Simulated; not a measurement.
# AlPO4: a closer look at a trial structure, part 2 of 3

The task, for AlPO4: see whether it has a gap, which orbitals make up the states near it and how charge is shared, tighten the relaxation, compute its phonons and get the carriers' masses.

DFT PBE, scalar-relativistic, plane waves, PAW. Earlier steps stand in the parts before.

## 3. Tight relaxation for the response runs, on the response runs' mesh and smearing

input.yaml

```yaml
crystal:
  lattice:
    - [0.0, 3.7763627493, 3.7763627493]
    - [3.7763627493, 0.0, 3.7763627493]
    - [3.7763627493, 3.7763627493, 0.0]
  atoms:
    - { symbol: Al, position: [0.0, 0.0, 0.0] }
    - { symbol: P, position: [0.25, 0.25, 0.25] }
    - { symbol: O, position: [0.1329036797, 0.1329036797, 0.1329036797] }
    - { symbol: O, position: [0.1329036797, 0.1329036797, 0.6012889609] }
    - { symbol: O, position: [0.1329036797, 0.6012889609, 0.1329036797] }
    - { symbol: O, position: [0.6012889609, 0.1329036797, 0.1329036797] }
basis:
  ecutwfc: 420
kpoints:
  mp_grid: { grid: [6, 6, 6] }
hamiltonian:
  xc: pbe
scf:
  occupations: { method: fixed }
output:
  forces: true
  stress: true
  eigenvalues: true
relax:
  adjacent_minimum: "off"
  f_tol: 0.001
  max_steps: 60
  cell: { stress_tol: 0.01 }
```

Command:

```console
dft run input.yaml --threads 1 --pin off --max-ram 2048MiB --backend cpu --events-out ev --progress --plain --runs-dir out
```

Output:

```text
Warning: RAYON_NUM_THREADS=1 ignored (pool sized by the plan → 1); use --threads N
Engine: dft, aarch64-unknown-linux-gnu
Pseudopotentials: kind: paw
Pseudopotential: Al, paw, valence charge 3, recommended cutoff 420 eV (normal), Al.paw
Pseudopotential: P, paw, valence charge 5, recommended cutoff 420 eV (normal), P.paw
Pseudopotential: O, paw, valence charge 6, recommended cutoff 420 eV (normal), O.paw
Functional definition: PBE
  parameter kappa = 0.804
  parameter beta = 0.06672455060314922
  exchange = pbe_x(kappa = kappa, mu = beta*pi^2/3)
  correlation = pbe_c(beta = beta)
Crystal: 6 atoms, lattice volume = 107.709 Å³
Basis set: ecut = 420 eV, 2085 PW (Γ), exchange–correlation on 72×72×72 points (8 copies of the dense FFT grid, shifted against one another)
Bands: 22, of which v1, the nominal top of the filled ones, is band 16 counted from 1 (15 counted from 0)
Symmetry: 24 space group operations
Space group: F-43m (ITA 216), of the structure as read, at distance tolerance 4.8e-5 Å
k-points: 16 of 216 (time reversal used)
Non-local potential: Al, projectors of the file, l = 0: 2, l = 1: 2, l = 2: 1
Non-local potential: P, projectors of the file, l = 0: 2, l = 1: 2, l = 2: 2
Non-local potential: O, projectors of the file, l = 0: 2, l = 1: 2, l = 2: 1
PAW form: soft (Blöchl's): semilocal exchange-correlation on the pseudo side does not see the compensation charge
PAW one-centre angular grid: Al, 110 points (default); XC on 64 Gauss nodes
PAW one-centre angular grid: P, 110 points (default); XC on 64 Gauss nodes
PAW one-centre angular grid: O, 110 points (default); XC on 64 Gauss nodes
Initial density: superposition of atomic densities (neutral atoms: chi_scale 0, normalization atom), corrected by the library's trained network
Initial wavefunctions: pseudopotential atomic-orbital guess
Functional: x = pbe(κ = 0.804, μ = 0.2195149727645171), c = pbe(β = 0.06672455060314922)
SCF iter   1: F=—  HF=-3568.731304 eV  |F-HF|=—  |Δ(HF+E_count)|=         —  Δρ=1.02e-3  dr2=4.22e-4  ethr=1.77e-3  ⟨swp⟩=5.4  Hψ=1847  notcnv=0  defer=54
preconditioner: auto → none  [insulator: Δε(μ)=5.312 eV  Ē_g=16.299 eV  n_scr=14 (ndim 8)  ℏωp=20.2 eV  f_vac=0.343  ε∞_Penn≈2.5]
SCF iter   2: F=—  HF=-3568.733028 eV  |F-HF|=—  |Δ(HF+E_count)|=   1.72e-3  Δρ=4.95e-4  dr2=8.00e-5  ethr=1.32e-6  ⟨swp⟩=3.2  Hψ=875  notcnv=0  defer=64
SCF iter   3: F=—  HF=-3568.733735 eV  |F-HF|=—  |Δ(HF+E_count)|=   7.07e-4  Δρ=2.55e-4  dr2=2.29e-5  ethr=2.50e-7  ⟨swp⟩=2.1  Hψ=607  notcnv=0  defer=63
SCF iter   4: F=—  HF=-3568.733858 eV  |F-HF|=—  |Δ(HF+E_count)|=   1.23e-4  Δρ=3.41e-5  dr2=1.13e-6  ethr=7.16e-8  ⟨swp⟩=2.4  Hψ=561  notcnv=0  defer=64
iter 5 did not close the SCF: its close was put off for the readings that it lacked (scf_convergence_deferred on its scf_iter line)
SCF iter   5: F=-3568.733859 eV  HF=-3568.733859 eV  |F-HF|=3.67e-8  |Δ(HF+E_count)|=   1.02e-6  Δρ=1.26e-5  dr2=9.52e-8  ethr=3.53e-9  ⟨swp⟩=2.3  Hψ=536  notcnv=0  defer=64
SCF iter   6: F=-3568.733859 eV  HF=-3568.733859 eV  |F-HF|=6.16e-9  |Δ(HF+E_count)|=   2.71e-9  Δρ=4.09e-6  dr2=6.58e-9  ethr=2.97e-10  ⟨swp⟩=12.3  Hψ=2543  notcnv=0
SCF 1 converged in 6 iterations: F = -3568.733859 eV  dr2 = 6.58e-9
relax step   1: F+E_penalty+E_count = -3568.73385909 eV  Δ(F+E_penalty+E_count) = +0.000e0 eV  max|allowed force component| = 1.877e-4 eV/Å  Δτ_max = 0.0000 Å  P = +0.049 GPa  Ω = 107.709 Å³  (6 SCF iters, dr2 threshold 1.00e-7 eV, accepted)
Crystal: 6 atoms, lattice volume = 107.728 Å³
Initial density: handed on by an earlier stage of this run
Initial wavefunctions: those handed on with the density
iter 1 solved again at ethr=4.05e-9 eV; its pass at ethr=3.10e-3 eV (dr2=1.30e-6 eV) is discarded
SCF iter   1: F=—  HF=-3568.733505 eV  |F-HF|=—  |Δ(HF+E_count)|=         —  Δρ=3.41e-5  dr2=1.21e-6  ethr=4.05e-9  ⟨swp⟩=2.8  Hψ=1526  notcnv=0
preconditioner: auto → none  [insulator: Δε(μ)=5.325 eV  Ē_g=16.295 eV  n_scr=14 (ndim 8)  ℏωp=20.2 eV  f_vac=0.343  ε∞_Penn≈2.5]
SCF iter   2: F=—  HF=-3568.733811 eV  |F-HF|=—  |Δ(HF+E_count)|=   3.06e-4  Δρ=1.58e-5  dr2=1.58e-7  ethr=3.79e-9  ⟨swp⟩=2.0  Hψ=586  notcnv=0
SCF iter   3: F=—  HF=-3568.733811 eV  |F-HF|=—  |Δ(HF+E_count)|=   5.10e-8  Δρ=4.61e-6  dr2=1.26e-8  ethr=4.93e-10  ⟨swp⟩=2.3  Hψ=592  notcnv=0
SCF iter   4: F=-3568.733811 eV  HF=-3568.733811 eV  |F-HF|=1.64e-11  |Δ(HF+E_count)|=   3.03e-9  Δρ=1.33e-6  dr2=7.54e-10  ethr=1.84e-11  ⟨swp⟩=8.1  Hψ=1993  notcnv=0
SCF 2 converged in 4 iterations: F = -3568.733811 eV  dr2 = 7.54e-10
relax step   2: F+E_penalty+E_count = -3568.73381078 eV  Δ(F+E_penalty+E_count) = +4.831e-5 eV  max|allowed force component| = 5.751e-5 eV/Å  Δτ_max = 0.0000 Å  P = +0.026 GPa  Ω = 107.728 Å³  energy of the carried Pulay correction = -5.275e-5 eV  (4 SCF iters, dr2 threshold 5.88e-9 eV, accepted)
Crystal: 6 atoms, lattice volume = 107.750 Å³
iter 1 solved again at ethr=5.43e-9 eV; its pass at ethr=3.10e-3 eV (dr2=1.74e-6 eV) is discarded
SCF iter   1: F=—  HF=-3568.733446 eV  |F-HF|=—  |Δ(HF+E_count)|=         —  Δρ=3.86e-5  dr2=1.65e-6  ethr=5.43e-9  ⟨swp⟩=2.9  Hψ=1554  notcnv=0
preconditioner: auto → none  [insulator: Δε(μ)=5.324 eV  Ē_g=16.294 eV  n_scr=14 (ndim 8)  ℏωp=20.2 eV  f_vac=0.343  ε∞_Penn≈2.5]
SCF iter   2: F=—  HF=-3568.733751 eV  |F-HF|=—  |Δ(HF+E_count)|=   3.06e-4  Δρ=1.83e-5  dr2=2.20e-7  ethr=5.16e-9  ⟨swp⟩=2.0  Hψ=585  notcnv=0
SCF iter   3: F=—  HF=-3568.733751 eV  |F-HF|=—  |Δ(HF+E_count)|=   7.63e-8  Δρ=5.17e-6  dr2=1.66e-8  ethr=6.88e-10  ⟨swp⟩=2.4  Hψ=606  notcnv=0
SCF iter   4: F=-3568.733751 eV  HF=-3568.733751 eV  |F-HF|=3.05e-10  |Δ(HF+E_count)|=   6.91e-9  Δρ=1.39e-6  dr2=8.56e-10  ethr=5.19e-12  ⟨swp⟩=6.6  Hψ=2242  notcnv=0
SCF 3 converged in 4 iterations: F = -3568.733751 eV  dr2 = 8.56e-10
relax step   3: F+E_penalty+E_count = -3568.73375134 eV  Δ(F+E_penalty+E_count) = +5.944e-5 eV  max|allowed force component| = 3.770e-5 eV/Å  Δτ_max = 0.0000 Å  P = +0.000 GPa  Ω = 107.750 Å³  energy of the carried Pulay correction = -1.140e-4 eV  (4 SCF iters, dr2 threshold 1.66e-9 eV, accepted)
Initial wavefunctions: pseudopotential atomic-orbital guess (no wavefunctions were taken with the density)
iter 1 solved again at ethr=1.12e-7 eV; its pass at ethr=3.10e-3 eV (dr2=3.58e-5 eV) is discarded
SCF iter   1: F=—  HF=-3568.733443 eV  |F-HF|=—  |Δ(HF+E_count)|=         —  Δρ=6.98e-6  dr2=2.28e-8  ethr=1.12e-7  ⟨swp⟩=3.2  Hψ=2883  notcnv=0  defer=64
preconditioner: auto → none  [insulator: Δε(μ)=5.325 eV  Ē_g=16.305 eV  n_scr=14 (ndim 8)  ℏωp=20.2 eV  f_vac=0.343  ε∞_Penn≈2.5]
SCF iter   2: F=—  HF=-3568.733751 eV  |F-HF|=—  |Δ(HF+E_count)|=   3.09e-4  Δρ=3.95e-6  dr2=1.28e-8  ethr=7.11e-11  ⟨swp⟩=3.2  Hψ=822  notcnv=0  defer=62
SCF iter   3: F=—  HF=-3568.733751 eV  |F-HF|=—  |Δ(HF+E_count)|=   2.30e-9  Δρ=2.40e-6  dr2=2.60e-9  ethr=3.99e-11  ⟨swp⟩=2.2  Hψ=523  notcnv=0  defer=62
SCF iter   4: F=—  HF=-3568.733751 eV  |F-HF|=—  |Δ(HF+E_count)|=  7.14e-11  Δρ=1.44e-6  dr2=8.14e-10  ethr=8.12e-12  ⟨swp⟩=1.0  Hψ=330  notcnv=0  defer=62
SCF iter   5: F=—  HF=-3568.733751 eV  |F-HF|=—  |Δ(HF+E_count)|=  1.66e-10  Δρ=1.96e-7  dr2=1.34e-11  ethr=2.54e-12  ⟨swp⟩=2.4  Hψ=531  notcnv=0  defer=62
SCF iter   6: F=—  HF=-3568.733751 eV  |F-HF|=—  |Δ(HF+E_count)|=  9.09e-13  Δρ=1.16e-7  dr2=4.73e-12  ethr=1.00e-12  ⟨swp⟩=16.4  Hψ=2701  notcnv=0
SCF iter   7: F=-3568.733751 eV  HF=-3568.733751 eV  |F-HF|=4.55e-13  |Δ(HF+E_count)|=  2.27e-12  Δρ=7.51e-8  dr2=2.23e-12  ethr=1.00e-12  ⟨swp⟩=4.8  Hψ=1236  notcnv=0
SCF 4 converged in 7 iterations: F = -3568.733751 eV  dr2 = 2.23e-12
relax step   4: F+E_penalty+E_count = -3568.73375134 eV  Δ(F+E_penalty+E_count) = -1.410e-10 eV  max|allowed force component| = 5.211e-5 eV/Å  Δτ_max = 0.0000 Å  P = +0.002 GPa  Ω = 107.750 Å³  stress off target by 1.72e-3 GPa  SCF on the basis re-selected at this cell (its energy is not comparable with the rows above)  (7 SCF iters)
basis re-selected at this cell: Δ(F+E_penalty+E_count) = -1.410e-10 eV, ΔP = +0.002 GPa vs the last step (what re-selecting the basis moved, of the pressure what is left beyond the Pulay correction that the steps carried, after the strain that the cell walked since its last selection, with what the two solves' SCF thresholds leave and, on support functions, any second-order correction that the steps lacked; it is no measure of the basis error at this ecutwfc). This SCF's stress stands 1.72e-3 GPa from its target on what of the cell is left free (relax.cell.stress_tol is 1.00e-2 GPa) and its largest allowed force component is 5.21e-5 eV/Å (relax.f_tol is 1.00e-3 eV/Å): within both
SCF converged after 7 iterations
Free energy (F): -3568.733751 eV
Harris-Foulkes:  -3568.733751 eV  (|F-HF|=4.55e-13)
Internal energy: -3568.733751 eV  (E = F + TS)
E sigma→0 (E₀):  -3568.733751 eV
Fermi energy:    -0.238199 eV
--- Per-component energies (eV) ---
  E_band       = -235.055343
  E_kinetic    = 816.452705
  E_local      = -2749.337023  (includes V_loc(G=0)·N_el)
  E_nonlocal   = 232.155362
  E_hartree    = 1046.946344
  E_xc         = -398.886862
  E_vxc        = -469.508902  (∫ρ·V_xc dr)
  E_paw        = -1672.939806  (= ΣΔE_a)
  E_vpaw       = -158.720359  (= ΣTr[D̂ρ^β])
  E_aug_tail   = 0.010171  (compensation charges beyond the density's cutoff)
  E_ewald      = -843.134641
  E_smearing   = -0.000000  (= −TS)
  E_closure    = -0.000000  (closes the sum)
  Σ components = -3568.733751   (vs F -3568.733751, Δ=0.00e0)
--- Forces (eV/Å), atoms counted from 1 ---
  atom   1  Al    -0.00000000    -0.00000000    -0.00000000
  atom   2  P      0.00000000     0.00000000     0.00000000
  atom   3  O     -0.00005211    -0.00005211    -0.00005211
  atom   4  O      0.00005211     0.00005211    -0.00005211
  atom   5  O      0.00005211    -0.00005211     0.00005211
  atom   6  O     -0.00005211     0.00005211     0.00005211
  max |Σ_I F_I| component: 1.00e-16 eV/Å
--- Stress (GPa, compression-positive) ---
        0.001718      -0.000000      -0.000000
       -0.000000       0.001718       0.000000
       -0.000000       0.000000       0.001718
  P = ⅓ Tr σ = 0.0017 GPa (0.017 kbar)
--- Band table (eV; the first three rows and the last of 16) ---
  k-point 0: bands = ["-20.5037", "-17.8737", "-17.8737", "-17.8737", "-9.9789", "-6.2099", "-6.2099", "-6.2099", "-2.7689", "-2.7689", "-2.3116", "-2.3116", "-2.3116", "-0.2431", "-0.2431", "-0.2431", "5.0870", "8.2576", "8.3583", "8.3583", "8.3583", "11.6069"]
  k-point 1: bands = ["-20.4712", "-17.9482", "-17.8755", "-17.8755", "-9.7867", "-6.3073", "-6.1625", "-6.1625", "-2.7451", "-2.7451", "-2.5520", "-2.3129", "-2.3129", "-0.4284", "-0.4284", "-0.2418", "5.4338", "8.1909", "8.6499", "8.6499", "8.6949", "10.5570"]
  k-point 2: bands = ["-20.4014", "-18.0989", "-17.8791", "-17.8791", "-9.3479", "-6.5621", "-6.0643", "-6.0643", "-2.9952", "-2.6802", "-2.6802", "-2.3134", "-2.3134", "-0.8077", "-0.8077", "-0.2394", "6.2777", "8.0055", "8.8851", "9.3281", "9.3281", "10.1760"]
  k-point 15: bands = ["-20.3107", "-18.2689", "-17.8894", "-17.8891", "-8.5019", "-7.4114", "-5.8417", "-5.8173", "-3.0879", "-3.0293", "-2.6010", "-2.4660", "-2.1017", "-1.1339", "-0.8596", "-0.8318", "7.9497", "8.3677", "9.0262", "9.1757", "10.3214", "10.6075"]
--- Relaxed structure (3 steps of the walk, 3 accepted, 1 SCFs on fresh bases) ---
  F+E_penalty+E_count = -3568.73375134 eV   max|allowed force component| = 5.211e-5 eV/Å   (the final SCF, on the basis selected at the relaxed cell)
  cell:  # Å, volume = 107.7504 Å³
    - [4.936141656867603e-34, 3.776848899810939, 3.776848899810939]
    - [3.776848899810939, 4.681373055222823e-34, 3.776848899810939]
    - [3.776848899810939, 3.776848899810939, 8.916901057567282e-34]
  atoms:
    - { symbol: Al, position: [-1.8691551533533496e-22, 3.7383103067009233e-23, 3.3644792760362453e-22] }
    - { symbol: P, position: [0.25000000000000006, 0.25000000000000006, 0.25000000000000006] }
    - { symbol: O, position: [0.13290832344645803, 0.13290832344645803, 0.13290832344645803] }
    - { symbol: O, position: [0.13290832344645803, 0.13290832344645803, 0.6012750296606257] }
    - { symbol: O, position: [0.13290832344645803, 0.6012750296606257, 0.13290832344645803] }
    - { symbol: O, position: [0.6012750296606257, 0.13290832344645803, 0.13290832344645803] }
```

It took 18 s on 1 thread of Arm Neoverse V1, shared host; peak memory 0.32 GiB.

Relaxation path:

```
step  energy from step 1 (eV/cell)  largest force component (eV/Å)  pressure (GPa)  volume (Å³)
   1                        0.0000                          0.0002            0.05       107.71
   2                        0.0000                          0.0001            0.03       107.73
   3                        0.0001                          0.0000            0.00       107.75
   4                        0.0001                          0.0001            0.00       107.75
```

Step 1 is the start. Step 4 repeats the geometry before it on a plane-wave basis chosen anew for that cell, so its energy need not be comparable with the rows above.

Lengths and angles in the start's conventional setting:

|  | before | after | change |
| --- | --- | --- | --- |
| a (Å) | 7.553 | 7.554 | 0.0 % |
| b (Å) | 7.553 | 7.554 | 0.0 % |
| c (Å) | 7.553 | 7.554 | 0.0 % |
| volume (Å³/atom) | 17.95 | 17.96 | 0.0 % |
| shortest distance (Å) | 1.532 | 1.532 | 0.0 % |
| space group (0.01 Å) | F-43m | F-43m | same |

Forces and stress were held to the start's 24 operations: a distortion of lower symmetry was not tested.

(Part 2 of 3 ends here.)
